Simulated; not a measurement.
## Co, fcc: geometry optimisation

Computed with DFT, PBEsol, plane waves (420 eV) with PAW, scalar-relativistic. (PAW data from PBE, frozen cores regenerated.)

k-point mesh 15×15×15, Fermi-Dirac smearing 0.05 eV, starting moments 1.70 μB. Cell and atoms relax.

Starting structure:

```
CELL_PARAMETERS angstrom
0.00000 1.76910 1.76910
1.76910 0.00000 1.76910
1.76910 1.76910 0.00000
ATOMIC_POSITIONS crystal
Co 0.00000 0.00000 0.00000
```

**Question.** The pressure at the start is -12.6 GPa. By how much does the volume change?

**Answer.** From 11.07 to 10.44 Å³ per atom, -5.7 %. The final cell has a = 3.470 Å.

**Question.** How much energy does the relaxation gain?

**Answer.** 26.2 meV per atom.

Path of the relaxation (the plane waves are chosen anew near the end, which can shift the energy a little):

```tsv
step	E − E(final) (meV/atom)	V (Å³/atom)	P (GPa)	max force (eV/Å)
0	26.15	11.074	-12.60	0.000
1	4.52	10.708	-5.73	0.000
2	-0.58	10.421	0.61	0.000
3	-0.59	10.448	-0.02	0.000
4	0.00	10.448	-0.11	0.000
5	0.00	10.443	0.00	0.000
6	0.00	10.443	0.00	0.000
```

**Question.** Which magnetic state does it end in?

**Answer.** ferromagnetic, net 1.64 μB per atom; moments 1.70 μB.

Timing: the PBEsol relaxation behind this needed 9.7 s of wall time on 2 threads (processor not recorded). The program was a development build.
